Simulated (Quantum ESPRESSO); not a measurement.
# InP (F-43m): zone-centre phonons, part 3 of 4

Aim: the zone-centre modes of InP (F-43m).

Quantum ESPRESSO 7.5; DFT LDA, scalar-relativistic, plane waves, PseudoDojo norm-conserving pseudopotentials.

So far. Step 6 (Zone-centre analysis): The rule moves no optical mode by more than 0.1 cm⁻¹. Step 7 (Modes along a direction of q (1 0 0)): The field moves one mode, from 304 to 338 cm⁻¹; the others stay.

The database entry behind the starting cell differs from later determinations by our own check (0.1 to 0.3 % short, probably kX units), so it need not match the best structure at ambient conditions.

### 9. Linear response at Γ, volume × 0.94

It starts from a fresh copy of the ground state of step 8.

Input file ph.in:

```
phonons
&INPUTPH
  prefix = 'x'
  outdir = './tmp'
  fildyn = 's.dyn'
  tr2_ph = 1.0d-18
  epsil  = .true.
/
0.000000000000 0.000000000000 0.000000000000
```

On the command line:

```console
OMP_NUM_THREADS=1 mpirun -n 4 ph.x -nk 4 -in ph.in > ph.out
```

What it wrote:

```text
[banners, grids, parts of the stress and lines that vanish by symmetry left out]
[banner, memory and clock lines left out]
Program PHONON v.7.5

     ./tmp/x.save/

     IMPORTANT: XC functional enforced from input :
     Exchange-correlation= PW
                           (   1   4   0   0   0   0   0)
     Any further DFT definition will be discarded
     Please, verify this is what you really want

     G-vector sticks info

     Reading collected, re-writing distributed wavefunctions in ./tmp/

     Number and degeneracy of irreps per q-point
       N         xq(1)         xq(2)         xq(3)   N irreps
       1   0.000000000   0.000000000   0.000000000       2
        3   3

     Calculation of q =    0.0000000   0.0000000   0.0000000

     phonons

     bravais-lattice index     =            2
     lattice parameter (alat)  =      10.7788  a.u.
     unit-cell volume          =     313.0757 (a.u.)^3
     number of atoms/cell      =            2
     number of atomic types    =            2
     kinetic-energy cut-off    =      77.0000  Ry
     charge density cut-off    =     308.0000  Ry
     convergence threshold     =      1.0E-18
     beta                      =       0.7000
     number of iterations used =            4
     Exchange-correlation= PW
                           (   1   4   0   0   0   0   0)

     celldm(1)=   10.77878  celldm(2)=    0.00000  celldm(3)=    0.00000
     celldm(4)=    0.00000  celldm(5)=    0.00000  celldm(6)=    0.00000

     crystal axes: (cart. coord. in units of alat)
               a(1) = ( -0.5000  0.0000  0.5000 )
               a(2) = (  0.0000  0.5000  0.5000 )
               a(3) = ( -0.5000  0.5000  0.0000 )

     reciprocal axes: (cart. coord. in units 2 pi/alat)
               b(1) = ( -1.0000 -1.0000  1.0000 )
               b(2) = (  1.0000  1.0000  1.0000 )
               b(3) = ( -1.0000  1.0000 -1.0000 )

     Atoms inside the unit cell:

     Cartesian axes

     site n.  atom      mass           positions (alat units)
        1  In    114.8180   tau(    1) = (    0.00000    0.00000    0.00000  )
        2  P      30.9738   tau(    2) = (   -0.25000    0.25000    0.25000  )

     Computing dynamical matrix for
                    q = (   0.0000000   0.0000000   0.0000000 )

     25 Sym.Ops. (with q -> -q+G )

     G cutoff =  906.4222  (  28571 G-vectors)     FFT grid: ( 45, 45, 45)
     number of k points=    60
                       cart. coord. in units 2pi/alat
        k(    1) = (  -0.0625000   0.0625000   0.0625000), wk =   0.0078125
        k(    2) = (  -0.1875000   0.1875000  -0.0625000), wk =   0.0234375
        k(    3) = (  -0.3125000   0.3125000  -0.1875000), wk =   0.0234375
        [... further k-points left out ...]

     PseudoPot. # 1 for In read from file:
     ./pseudo/In.upf
     Pseudo is Norm-conserving + core correction, Zval = 13.0
     Using radial grid of 1894 points,  6 beta functions with:
                l(1) =   0
                l(2) =   0
                l(3) =   1
                l(4) =   1
                l(5) =   2
                l(6) =   2

     PseudoPot. # 2 for P  read from file:
     ./pseudo/P.upf
     Pseudo is Norm-conserving + core correction, Zval =  5.0
     Using radial grid of 1298 points,  6 beta functions with:
                l(1) =   0
                l(2) =   0
                l(3) =   1
                l(4) =   1
                l(5) =   2
                l(6) =   2

     Mode symmetry, T_d (-43m)  point group:

     Electric field:
     Dielectric constant
     Born effective charges as d Force / d E

     Atomic displacements:
     There are    2 irreducible representations

     Representation     1      3 modes -  To be done

     Representation     2      3 modes -  To be done

     Alpha used in Ewald sum =   2.8000

     Electric Fields Calculation

      iter #   1   av.it.:   8.1
      thresh= 1.000E-02 alpha_mix =  0.700 |ddv_scf|^2 =  9.933E-08

      iter #   2   av.it.:  15.9
      thresh= 3.152E-05 alpha_mix =  0.700 |ddv_scf|^2 =  1.005E-08

      iter #   3   av.it.:  15.8
      thresh= 1.002E-05 alpha_mix =  0.700 |ddv_scf|^2 =  1.151E-10

      iter #   4   av.it.:  16.3
      thresh= 1.073E-06 alpha_mix =  0.700 |ddv_scf|^2 =  1.973E-11

      iter #   5   av.it.:  15.9
      thresh= 4.441E-07 alpha_mix =  0.700 |ddv_scf|^2 =  3.255E-13

      iter #   6   av.it.:  15.4
      thresh= 5.705E-08 alpha_mix =  0.700 |ddv_scf|^2 =  3.949E-15

      iter #   7   av.it.:  15.8
      thresh= 6.284E-09 alpha_mix =  0.700 |ddv_scf|^2 =  9.045E-17

      iter #   8   av.it.:  16.0
      thresh= 9.511E-10 alpha_mix =  0.700 |ddv_scf|^2 =  1.592E-19

     End of electric fields calculation

          Dielectric constant in cartesian axis

          (      10.721411275       0.000000000       0.000000000 )
          (      -0.000000000      10.721411275       0.000000000 )
          (      -0.000000000      -0.000000000      10.721411275 )

          Effective charges (d Force / dE) in cartesian axis without acoustic sum rule applied (asr)

           atom    1  In    Mean Z*:        2.36735
      Ex  (        2.36735       -0.00000       -0.00000 )
      Ey  (       -0.00000        2.36735        0.00000 )
      Ez  (       -0.00000        0.00000        2.36735 )
           atom    2  P     Mean Z*:       -2.36807
      Ex  (       -2.36807       -0.00000       -0.00000 )
      Ey  (       -0.00000       -2.36807        0.00000 )
      Ez  (        0.00000        0.00000       -2.36807 )

          Effective charges Sum: Mean:       -0.00072
             -0.00072       -0.00000       -0.00000
             -0.00000       -0.00072        0.00000
             -0.00000        0.00000       -0.00072

          Effective charges (d Force / dE) in cartesian axis with asr applied:
           atom    1  In    Mean Z*:        2.36771
      E*x (        2.36771       -0.00000       -0.00000 )
      E*y (       -0.00000        2.36771       -0.00000 )
      E*z (       -0.00000        0.00000        2.36771 )
           atom    2  P     Mean Z*:       -2.36771
      E*x (       -2.36771        0.00000        0.00000 )
      E*y (        0.00000       -2.36771        0.00000 )
      E*z (        0.00000        0.00000       -2.36771 )

     Representation #   1 modes #   1   2   3

     Self-consistent Calculation

      iter #   1   av.it.:   7.1
      thresh= 1.000E-02 alpha_mix =  0.700 |ddv_scf|^2 =  5.502E-08

      iter #   2   av.it.:  16.0
      thresh= 2.346E-05 alpha_mix =  0.700 |ddv_scf|^2 =  6.462E-09

      iter #   3   av.it.:  15.9
      thresh= 8.039E-06 alpha_mix =  0.700 |ddv_scf|^2 =  8.660E-11

      iter #   4   av.it.:  16.2
      thresh= 9.306E-07 alpha_mix =  0.700 |ddv_scf|^2 =  1.080E-11

      iter #   5   av.it.:  16.0
      thresh= 3.286E-07 alpha_mix =  0.700 |ddv_scf|^2 =  3.671E-14

      iter #   6   av.it.:  15.8
      thresh= 1.916E-08 alpha_mix =  0.700 |ddv_scf|^2 =  2.858E-16

[...]
End of self-consistent calculation

     Convergence has been achieved

     Representation #   2 modes #   4   5   6

     Self-consistent Calculation

[...]
iter #   3   av.it.:  16.0
      thresh= 7.525E-05 alpha_mix =  0.700 |ddv_scf|^2 =  4.472E-10

      iter #   4   av.it.:  16.2
      thresh= 2.115E-06 alpha_mix =  0.700 |ddv_scf|^2 =  7.517E-12

      iter #   5   av.it.:  15.3
      thresh= 2.742E-07 alpha_mix =  0.700 |ddv_scf|^2 =  6.988E-13

      iter #   6   av.it.:  15.9
      thresh= 8.360E-08 alpha_mix =  0.700 |ddv_scf|^2 =  3.782E-15

      iter #   7   av.it.:  15.5
      thresh= 6.150E-09 alpha_mix =  0.700 |ddv_scf|^2 =  1.101E-16

      iter #   8   av.it.:  15.9
      thresh= 1.049E-09 alpha_mix =  0.700 |ddv_scf|^2 =  1.477E-18

      iter #   9   av.it.:  15.5
      thresh= 1.215E-10 alpha_mix =  0.700 |ddv_scf|^2 =  6.691E-20

     End of self-consistent calculation

     Convergence has been achieved

     Number of q in the star =    1
     List of q in the star:
          1   0.000000000   0.000000000   0.000000000

          Dielectric constant in cartesian axis

          (      10.721411275       0.000000000       0.000000000 )
          (      -0.000000000      10.721411275       0.000000000 )
          (      -0.000000000      -0.000000000      10.721411275 )

          Effective charges (d Force / dE) in cartesian axis without acoustic sum rule applied (asr)

           atom    1  In    Mean Z*:        2.36735
      Ex  (        2.36735       -0.00000       -0.00000 )
      Ey  (       -0.00000        2.36735        0.00000 )
      Ez  (       -0.00000        0.00000        2.36735 )
           atom    2  P     Mean Z*:       -2.36807
      Ex  (       -2.36807       -0.00000       -0.00000 )
      Ey  (       -0.00000       -2.36807        0.00000 )
      Ez  (        0.00000        0.00000       -2.36807 )

          Effective charges Sum: Mean:       -0.00072
             -0.00072       -0.00000       -0.00000
             -0.00000       -0.00072        0.00000
             -0.00000        0.00000       -0.00072

          Effective charges (d Force / dE) in cartesian axis with asr applied:
           atom    1  In    Mean Z*:        2.36771
      E*x (        2.36771       -0.00000       -0.00000 )
      E*y (       -0.00000        2.36771       -0.00000 )
      E*z (       -0.00000        0.00000        2.36771 )
           atom    2  P     Mean Z*:       -2.36771
      E*x (       -2.36771        0.00000        0.00000 )
      E*y (        0.00000       -2.36771        0.00000 )
      E*z (        0.00000        0.00000       -2.36771 )

     Diagonalizing the dynamical matrix

     q = (    0.000000000   0.000000000   0.000000000 )

 **************************************************************************
     freq (    1) =      -0.028692 [THz] =      -0.957057 [cm-1]
     freq (    2) =      -0.028692 [THz] =      -0.957057 [cm-1]
     freq (    3) =      -0.028692 [THz] =      -0.957057 [cm-1]
     freq (    4) =       9.880896 [THz] =     329.591214 [cm-1]
     freq (    5) =       9.880896 [THz] =     329.591214 [cm-1]
     freq (    6) =       9.880896 [THz] =     329.591214 [cm-1]
 **************************************************************************

     Mode symmetry, T_d (-43m)  point group:

     freq (   1-   3) =         -1.0  [cm-1]   --> T_2  G_15 P_4   I+R
     freq (   4-   6) =        329.6  [cm-1]   --> T_2  G_15 P_4   I+R
```

Elapsed: 6.3 min, on 4 MPI ranks of Arm Neoverse V1, shared host; 25 min of CPU time.

Numbers from this step:

```yaml
miss_of_the_charge_sum_rule: 7.20e-4 e
largest_acoustic_frequency_at_the_zone_centre_before_the_sum_rule: -0.96 cm⁻¹
highest_optical_zone_centre_mode_no_lo_to_term: 329.6 cm⁻¹
lowest_optical_zone_centre_mode: 329.6 cm⁻¹
mean_high_frequency_dielectric_constant: 10.72
largest_born_charge_in_size_third_of_the_trace: 2.368 e
```

Born charge (rows field, columns displacement), before the sum rule (e), principal values of the symmetric part by kind of site:

```
atom  atoms with these values    low  middle   high   mean
 In1                        1   2.37    2.37   2.37   2.37
  P2                        1  -2.37   -2.37  -2.37  -2.37
```

In full for P2:

```
-2.37  0.00  0.00
 0.00 -2.37  0.00
 0.00  0.00 -2.37
```

High-frequency dielectric tensor:

```
10.72  0.00  0.00
 0.00 10.72  0.00
 0.00  0.00 10.72
```

The highest optical mode without the LO-TO term lies at 329.6 cm⁻¹.

### 10. Self-consistent run for the response, volume × 0.97

Input file scf.in:

```
&CONTROL
  calculation = 'scf'
  prefix      = 'x'
  outdir      = './tmp'
  pseudo_dir  = './pseudo'
  tprnfor     = .true.
  tstress     = .true.
/
&SYSTEM
  ibrav       = 2
  celldm(1)   = 10.8922534
  nat         = 2
  ntyp        = 2
  ecutwfc     = 77.0
  occupations = 'fixed'
  nbnd        = 11
/
&ELECTRONS
  conv_thr         = 1.0d-12
  mixing_beta      = 0.7
  electron_maxstep = 100
/
ATOMIC_SPECIES
 In    114.8180  In.upf
 P      30.9738  P.upf
ATOMIC_POSITIONS crystal
 In     0.000000000   0.000000000   0.000000000
 P      0.250000000   0.250000000   0.250000000
K_POINTS automatic
 8 8 8 1 1 1
```

On the command line:

```console
OMP_NUM_THREADS=1 mpirun -n 4 pw.x -nk 4 -in scf.in > scf.out
```

What it wrote:

```text
[banners, grids, parts of the stress and lines that vanish by symmetry left out]
[banner, memory and clock lines left out]
Program PWSCF v.7.5

[...]
kinetic-energy cutoff     =      77.0000  Ry
     charge density cutoff     =     308.0000  Ry
     scf convergence threshold =      1.0E-12
[...]
Exchange-correlation= SLA  PW   NOGX NOGC
                           (   1   4   0   0   0   0   0)
[...]
24 Sym. Ops. (no inversion) found
[...]
number of k points=    60
[...]
c_bands:  1 eigenvalues not converged
[...]
End of self-consistent calculation
[...]
highest occupied, lowest unoccupied level (ev):     7.4859    8.7765
!    total energy              =    -146.43810607 Ry
[...]
convergence has been achieved in  10 iterations
[...]
atom    1 type  1   force =     0.00000000    0.00000000    0.00000000
     atom    2 type  2   force =     0.00000000    0.00000000    0.00000000
     Total force =     0.000000     Total SCF correction =     0.000000
[...]
total   stress  (Ry/bohr**3)                   (kbar)     P=       23.26
[...]
XML data file, charge density, pseudopotentials, collected wavefunctions
```

Wall time 17 s (4 MPI ranks); 66 s of CPU time.

This step gave:

| Quantity | Value |
| --- | --- |
| volume per atom | 23.94 Å³ |
| pressure | 2.326 GPa |
| gap on the k-mesh | 1.291 eV |

### 11. Zone-centre response, volume × 0.97

It starts from a fresh copy of the ground state of step 10.

ph.in is that of step 9.

On the command line:

```console
OMP_NUM_THREADS=1 mpirun -n 4 ph.x -nk 4 -in ph.in > ph.out
```

What it wrote:

```text
[banners, grids, parts of the stress and lines that vanish by symmetry left out]
[banner, memory and clock lines left out]
Program PHONON v.7.5

[...]
Exchange-correlation= PW
                           (   1   4   0   0   0   0   0)
[...]
kinetic-energy cut-off    =      77.0000  Ry
     charge density cut-off    =     308.0000  Ry
     convergence threshold     =      1.0E-18
[...]
Exchange-correlation= PW
                           (   1   4   0   0   0   0   0)
[...]
q = (   0.0000000   0.0000000   0.0000000 )
     25 Sym.Ops. (with q -> -q+G )
     G cutoff =  925.6066  (  29603 G-vectors)     FFT grid: ( 45, 45, 45)
     number of k points=    60
[...]
Mode symmetry, T_d (-43m)  point group:
[...]
Dielectric constant
[...]
End of electric fields calculation
          Dielectric constant in cartesian axis
          (      11.086742602       0.000000000       0.000000000 )
[...]
Ey  (       -0.00000        2.41455       -0.00000 )
      Ez  (        0.00000       -0.00000        2.41455 )
           atom    2  P     Mean Z*:       -2.41539
      Ex  (       -2.41539       -0.00000        0.00000 )
      Ey  (       -0.00000       -2.41539        0.00000 )
      Ez  (        0.00000        0.00000       -2.41539 )
          Effective charges Sum: Mean:       -0.00084
[...]
Effective charges (d Force / dE) in cartesian axis with asr applied:
           atom    1  In    Mean Z*:        2.41497
[...]
atom    2  P     Mean Z*:       -2.41497
[...]
q = (    0.000000000   0.000000000   0.000000000 )
[...]
freq (    1) =      -0.043427 [THz] =      -1.448568 [cm-1]
     freq (    2) =      -0.043427 [THz] =      -1.448568 [cm-1]
     freq (    3) =      -0.043427 [THz] =      -1.448568 [cm-1]
     freq (    4) =       9.488073 [THz] =     316.488051 [cm-1]
     freq (    5) =       9.488073 [THz] =     316.488051 [cm-1]
     freq (    6) =       9.488073 [THz] =     316.488051 [cm-1]
[...]
Mode symmetry, T_d (-43m)  point group:
     freq (   1-   3) =         -1.4  [cm-1]   --> T_2  G_15 P_4   I+R
     freq (   4-   6) =        316.5  [cm-1]   --> T_2  G_15 P_4   I+R
```

It took 6.3 min on 4 MPI ranks; 25 min of CPU time.

Numbers from this step:

```yaml
miss_of_the_charge_sum_rule: 8.40e-4 e
largest_acoustic_frequency_at_the_zone_centre_before_the_sum_rule: -1.45 cm⁻¹
highest_optical_zone_centre_mode_no_lo_to_term: 316.5 cm⁻¹
lowest_optical_zone_centre_mode: 316.5 cm⁻¹
mean_high_frequency_dielectric_constant: 11.09
largest_born_charge_in_size_third_of_the_trace: 2.415 e
```

Born charge (rows field, columns displacement), before the sum rule (e), principal values of the symmetric part by kind of site:

```
atom  atoms with these values    low  middle   high   mean
 In1                        1   2.41    2.41   2.41   2.41
  P2                        1  -2.42   -2.42  -2.42  -2.42
```

In full for In1:

```
2.41 0.00 0.00
0.00 2.41 0.00
0.00 0.00 2.41
```

The highest optical mode without the LO-TO term lies at 316.5 cm⁻¹, -13.1 from the run before.

### 12. Self-consistent run for the response, volume × 1.03

Edit scf.in of step 10 so:

```diff
@@ -10,3 +10,3 @@
   ibrav       = 2
-  celldm(1)   = 10.8922534
+  celldm(1)   = 11.11235822
   nat         = 2
```

On the command line:

```console
OMP_NUM_THREADS=1 mpirun -n 4 pw.x -nk 4 -in scf.in > scf.out
```

What it wrote:

```text
[banners, grids, parts of the stress and lines that vanish by symmetry left out]
[banner, memory and clock lines left out]
Program PWSCF v.7.5

[...]
kinetic-energy cutoff     =      77.0000  Ry
     charge density cutoff     =     308.0000  Ry
     scf convergence threshold =      1.0E-12
[...]
Exchange-correlation= SLA  PW   NOGX NOGC
                           (   1   4   0   0   0   0   0)
[...]
24 Sym. Ops. (no inversion) found
[...]
number of k points=    60
[...]
c_bands:  1 eigenvalues not converged
[...]
End of self-consistent calculation
[...]
highest occupied, lowest unoccupied level (ev):     6.7028    7.7329
!    total energy              =    -146.43819779 Ry
[...]
convergence has been achieved in  11 iterations
[...]
atom    1 type  1   force =     0.00000000    0.00000000    0.00000000
     atom    2 type  2   force =     0.00000000    0.00000000    0.00000000
     Total force =     0.000000     Total SCF correction =     0.000000
[...]
total   stress  (Ry/bohr**3)                   (kbar)     P=      -19.65
[...]
XML data file, charge density, pseudopotentials, collected wavefunctions
```

Elapsed: 17 s, on 4 MPI ranks.

Numbers from this step:

```yaml
volume_per_atom: 25.42 Å³
pressure: -1.965 GPa
gap_on_the_k_mesh: 1.030 eV
```

### 13. Linear response at Γ, volume × 1.03

It starts from a fresh copy of the ground state of step 12.

ph.in is that of step 11.

On the command line:

```console
OMP_NUM_THREADS=1 mpirun -n 4 ph.x -nk 4 -in ph.in > ph.out
```

What it wrote:

```text
[banners, grids, parts of the stress and lines that vanish by symmetry left out]
[banner, memory and clock lines left out]
Program PHONON v.7.5

[...]
Exchange-correlation= PW
                           (   1   4   0   0   0   0   0)
[...]
kinetic-energy cut-off    =      77.0000  Ry
     charge density cut-off    =     308.0000  Ry
     convergence threshold     =      1.0E-18
[...]
Exchange-correlation= PW
                           (   1   4   0   0   0   0   0)
[...]
q = (   0.0000000   0.0000000   0.0000000 )
     25 Sym.Ops. (with q -> -q+G )
     G cutoff =  963.3929  (  31139 G-vectors)     FFT grid: ( 45, 45, 45)
     number of k points=    60
[...]
Mode symmetry, T_d (-43m)  point group:
[...]
Dielectric constant
[...]
End of electric fields calculation
          Dielectric constant in cartesian axis
          (      12.069021093       0.000000000       0.000000000 )
[...]
Ey  (        0.00000        2.50723       -0.00000 )
      Ez  (        0.00000       -0.00000        2.50723 )
           atom    2  P     Mean Z*:       -2.50850
      Ex  (       -2.50850       -0.00000        0.00000 )
      Ey  (        0.00000       -2.50850        0.00000 )
      Ez  (        0.00000        0.00000       -2.50850 )
          Effective charges Sum: Mean:       -0.00127
[...]
Effective charges (d Force / dE) in cartesian axis with asr applied:
           atom    1  In    Mean Z*:        2.50787
[...]
atom    2  P     Mean Z*:       -2.50787
[...]
q = (    0.000000000   0.000000000   0.000000000 )
[...]
freq (    1) =      -0.048053 [THz] =      -1.602878 [cm-1]
     freq (    2) =      -0.048053 [THz] =      -1.602878 [cm-1]
     freq (    3) =      -0.048053 [THz] =      -1.602878 [cm-1]
     freq (    4) =       8.769163 [THz] =     292.507797 [cm-1]
     freq (    5) =       8.769163 [THz] =     292.507797 [cm-1]
     freq (    6) =       8.769163 [THz] =     292.507797 [cm-1]
[...]
Mode symmetry, T_d (-43m)  point group:
     freq (   1-   3) =         -1.6  [cm-1]   --> T_2  G_15 P_4   I+R
     freq (   4-   6) =        292.5  [cm-1]   --> T_2  G_15 P_4   I+R
```

It took 6.5 min on 4 MPI ranks; 26 min of CPU time.

Read from the output:

| Item | Value |
| --- | --- |
| miss of the charge sum rule | 0.001270 e |
| largest acoustic frequency at the zone centre before the sum rule | -1.6 cm⁻¹ |
| highest optical zone-centre mode (no LO-TO term) | 292.5 cm⁻¹ |
| lowest optical zone-centre mode | 292.5 cm⁻¹ |
| mean high-frequency dielectric constant | 12.07 |
| largest Born charge in size (third of the trace) | 2.509 e |

Born charge (rows field, columns displacement), before the sum rule (e), principal values of the symmetric part by kind of site:

```
atom  atoms with these values    low  middle   high   mean
 In1                        1   2.51    2.51   2.51   2.51
  P2                        1  -2.51   -2.51  -2.51  -2.51
```

In full for In1:

```
2.51 0.00 0.00
0.00 2.51 0.00
0.00 0.00 2.51
```

The highest optical mode without the LO-TO term lies at 292.5 cm⁻¹, -24.0 from the run before.

(Continued in part 4 of 4.)

[Host names and launcher messages were left out of these logs when they were recorded.]

[Logs are printed without paths, hosts, clocks, repeated set-up lines and the standing remarks that a program may print on its own settings, such as how far it seeks lower states.]

[Hosts, paths, dates, database ids (printed as entryN), source tags and the programs' standing remarks are cut or masked in the printed files.]
